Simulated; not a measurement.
input.yaml

```yaml
crystal:
  lattice:
    - [3.5857724864, 0.0, 0.0]
    - [-1.7928862432, 3.1053700654, 0.0]
    - [0.0, 0.0, 5.8996817899]
  atoms:
    - { symbol: Tm, position: [0.3333333333, 0.6666666667, 0.25], spin: 1.272 }
    - { symbol: Tm, position: [0.6666666667, 0.3333333333, 0.75], spin: -1.266 }
hamiltonian:
  xc: revpbe
  pseudopotentials:
    kind: paw
    paw:
      Tm: "pseudopotentials/Tm.paw"
basis:
  ecutwfc: 420
  fft_grid_basis: typed
kpoints:
  mp_grid: { grid: [13, 13, 7], shift: [0, 0, 0] }
magnetization:
  spin_polarized: true
scf:
  occupations: { method: fermi_dirac, width: 0.05 }
output:
  stress: true
```

Terminal output

```
Warning: where an SCF of this run starts from atoms to list the orders of its open shells, Tm (site 0, from 0) starts with 1.50 μB on its 4f shell, in the place of the 1.27 μB that the deck gives it: an open f shell starts with all that it can hold by Hund's first rule. To start from spheres of the given moment, type scf.initial_density.shell_occupations: []
Warning: where an SCF of this run starts from atoms to list the orders of its open shells, Tm (site 1, from 0) starts with -1.50 μB on its 4f shell, in the place of the -1.27 μB that the deck gives it: an open f shell starts with all that it can hold by Hund's first rule. To start from spheres of the given moment, type scf.initial_density.shell_occupations: []
Engine: dft, x86_64-unknown-linux-gnu
Pseudopotentials: kind: paw
Pseudopotential: Tm, paw, valence charge 23, recommended cutoff 420 eV (normal) 
Functional definition: revPBE
  parameter kappa = 1.245
  parameter beta = 0.06672455060314922
  exchange = pbe_x(kappa = kappa, mu = beta*pi^2/3)
  correlation = pbe_c(beta = beta)
Crystal: 2 atoms, lattice volume = 65.694 Å³
Basis set: ecut = 420 eV, 1285 PW (Γ)
Bands: 30, of which v1, the nominal top of the filled ones, is band 23 counted from 1 (22 counted from 0)
Symmetry: 12 space group operations
Space group: P-6m2 (ITA 187), of the structure as read, at distance tolerance 4.0e-5 Å
Magnetic group: BNS 187.209 (UNI 1439), of the structure as read, at distance tolerance 4.0e-5 Å
k-points: 84 of 1183 (time reversal used)
Non-local potential: Tm, projectors of the file, l = 0: 3, l = 1: 2, l = 2: 2, l = 3: 3
PAW form: soft (Blöchl's): semilocal exchange-correlation on the pseudo side does not see the compensation charge
PAW frozen core: Tm, regenerated for the run's functional, and the local potential with it (the file was generated under x = pbe(κ = 0.804, μ = 0.2195149727645171), c = pbe(β = 0.06672455060314922))
PAW one-centre angular grid: Tm, 590 points (default); XC on 64 Gauss nodes
Initial density: superposition of atomic densities (chi_scale 0.1, normalization cell)
Starting moments: Σ|m| = 2.538 μB on 2 of 2 sites
Initial wavefunctions: pseudopotential atomic-orbital guess
Functional: x = revpbe(κ = 1.245, μ = 0.2195149727645171), c = pbe(β = 0.06672455060314922)
iter 1 solved again at ethr=1.03e-3 eV; its pass at ethr=3.10e-3 eV (dr2=4.72e-1 eV) is discarded
SCF iter   1: F=—  HF=-25839.885893 eV  |F-HF|=—  |Δ(HF+E_count)|=         —  Δρ=1.29e-2 (↑1.29e-2 ↓1.29e-2)  dr2=1.79e-1  dr2_m=5.43e-2  M=0.000 μB ∫|m|=2.787 μB  β_m=0.30  ethr=1.03e-3  ⟨swp⟩=1.8  Hψ=29561  notcnv=0
Mixer restart at iter 1: flushing history
spin=Collinear: Kerker preconditioning applied to the charge; magnetization (m = ρ↑ − ρ↓) channel mixes plain (no charge-response kernel on spin).
...
SCF iter   2: F=—  HF=-25840.097995 eV  |F-HF|=—  |Δ(HF+E_count)|=   2.27e-3  Δρ=1.21e-2 (↑3.28e-3 ↓1.21e-2)  dr2=8.63e-2  dr2_m=2.19e-2  M=-0.090 μB ∫|m|=2.569 μB  ethr=2.17e-6  ⟨swp⟩=2.5  Hψ=215605  notcnv=0
SCF iter   3: F=—  HF=-25840.095735 eV  |F-HF|=—  |Δ(HF+E_count)|=   2.26e-3  Δρ=1.47e-3 (↑7.71e-4 ↓1.47e-3)  dr2=1.74e-3  dr2_m=3.86e-4  M=-0.017 μB ∫|m|=2.629 μB  ethr=2.17e-6  ⟨swp⟩=2.7  Hψ=105558  notcnv=0
SCF iter   4: F=—  HF=-25840.095722 eV  |F-HF|=—  |Δ(HF+E_count)|=   1.30e-5  Δρ=2.21e-4 (↑1.08e-4 ↓2.21e-4)  dr2=3.62e-5  dr2_m=8.80e-6  M=0.001 μB ∫|m|=2.633 μB  ethr=2.17e-6  ⟨swp⟩=1.0  Hψ=75776  notcnv=0
SCF iter   5: F=-25840.095722 eV  HF=-25840.095722 eV  |F-HF|=2.32e-8  |Δ(HF+E_count)|=   1.48e-7  Δρ=5.93e-6 (↑5.93e-6 ↓4.46e-6)  dr2=3.21e-8  dr2_m=8.64e-9  M=-0.001 μB ∫|m|=2.632 μB  ethr=2.17e-10  ⟨swp⟩=4.3  Hψ=149220  notcnv=0
an SCF along what the orbitals of the run's state read of its open shells (or to have them read: on a GPU, or by another smearing), with 11 of the crystal's symmetry operations given up (592 k-points in place of 84), reached no lower state that the run goes on to. This is no proof of a minimum
SCF converged after 59 iterations
Stability not told: the SCF's own minimisation came to no verdict on its close, and a probe of this close did not settle it; the lowest value that the minimisation read is 3.8e-2 (residual 4.2e-2): no lower mode is shown, and none is ruled out
Magnetization: -0.0011 μB (22.9994 up, 23.0006 down)
Absolute magnetization: 2.6250 μB (∫|ρ↑−ρ↓|, with the PAW one-centre terms)
Spin contamination: 0.8668 ħ² per cell (⟨S²⟩ above its minimum at these occupations)
Per-site moments (μB) at R_I (Å): [(1.2963216257636339, 1.4791311506367395), (-1.300249842505917, 1.4791311506367395)]
Free energy (F): -25840.095725 eV
Harris-Foulkes:  -25840.095725 eV  (|F-HF|=2.51e-9)
Internal energy: -25839.956743 eV  (E = F + TS)
E sigma→0 (E₀):  -25840.026234 eV
Entropy (-TS):   -0.138982 eV (-69.491 meV/atom)
Fermi energy:    11.479300 eV
--- Per-component energies (eV) ---
  E_band       = 14.917883
  E_kinetic    = 706.611526
  E_local      = -12379.879961  (includes V_loc(G=0)·N_el)
  E_nonlocal   = 2984.539071
  E_hartree    = 5199.376112
  E_xc         = -333.244886
  E_vxc        = -391.274576  (∫ρ·V_xc dr)
  E_paw        = -15147.577204  (= ΣΔE_a)
  E_vpaw       = -1303.824391  (= ΣTr[D̂ρ^β])
  E_aug_tail   = -0.000069  (compensation charges beyond the density's cutoff)
  E_ewald      = -6869.571800
  E_core_change = -0.209532  (= ΣΔE_core)
  E_smearing   = -0.138982  (= −TS)
  E_closure    = -0.000000  (closes the sum)
  Σ components = -25840.095725   (vs F -25840.095725, Δ=0.00e0)
--- Stress (GPa, compression-positive) ---
        2.507573       0.000000       0.000000
        0.000000       2.431027       0.021617
        0.000000       0.021543       2.599040
  P = ⅓ Tr σ = 2.5125 GPa (25.125 kbar)
--- Band table (eV; the first three rows and the last of 644) ---
  k-point 0 ↑: bands = ["-38.9938", "-38.4421", "-12.3811", "-12.0672", "-12.0381", "-11.7553", "-11.6723", "-11.6719", "6.2734", "9.3329", "9.5652", "10.1571", "10.1827", "10.3111", "10.3151", "10.3684", "10.4606", "10.8778", "10.9888", "11.0123", "11.0265", "11.3841", "11.4185", "11.4922", "12.1597", "14.2643", "14.2760", "14.3276", "14.9141", "14.9621"]
  k-point 1 ↑: bands = ["-38.9937", "-38.4421", "-12.3639", "-12.0668", "-12.0376", "-11.7750", "-11.6729", "-11.6725", "6.4039", "9.3332", "9.3587", "10.1523", "10.1802", "10.3113", "10.3151", "10.3686", "10.4606", "10.8770", "10.9894", "11.0128", "11.0275", "11.3791", "11.4205", "11.4933", "12.2244", "14.1214", "14.2255", "14.2762", "14.8117", "14.8587"]
  k-point 2 ↑: bands = ["-38.9936", "-38.4423", "-12.3202", "-12.0657", "-12.0365", "-11.8243", "-11.6741", "-11.6738", "6.7818", "8.8036", "9.3340", "10.1488", "10.1744", "10.3118", "10.3152", "10.3689", "10.4607", "10.8784", "10.9909", "11.0140", "11.0294", "11.3749", "11.4229", "11.4958", "12.4351", "13.7446", "14.1648", "14.2143", "14.5829", "14.6262"]
  k-point 321 ↓: bands = ["-38.9835", "-38.4090", "-12.3934", "-12.2536", "-12.2126", "-11.9186", "-11.8016", "-11.7906", "9.7904", "9.8717", "9.9613", "9.9878", "10.2068", "10.3149", "10.3210", "10.3475", "10.4342", "10.8553", "10.8638", "10.8781", "11.2527", "11.3351", "11.3955", "11.6717", "12.1539", "12.1997", "12.9897", "13.0020", "14.6569", "15.3604"]
```

Open f shells have many self-consistent states, so the state found may not be the lowest.

Timing: the revPBE equation of state behind this (2 atoms in its input) took 14 min on 4 threads (processor not recorded). The program was a development build.
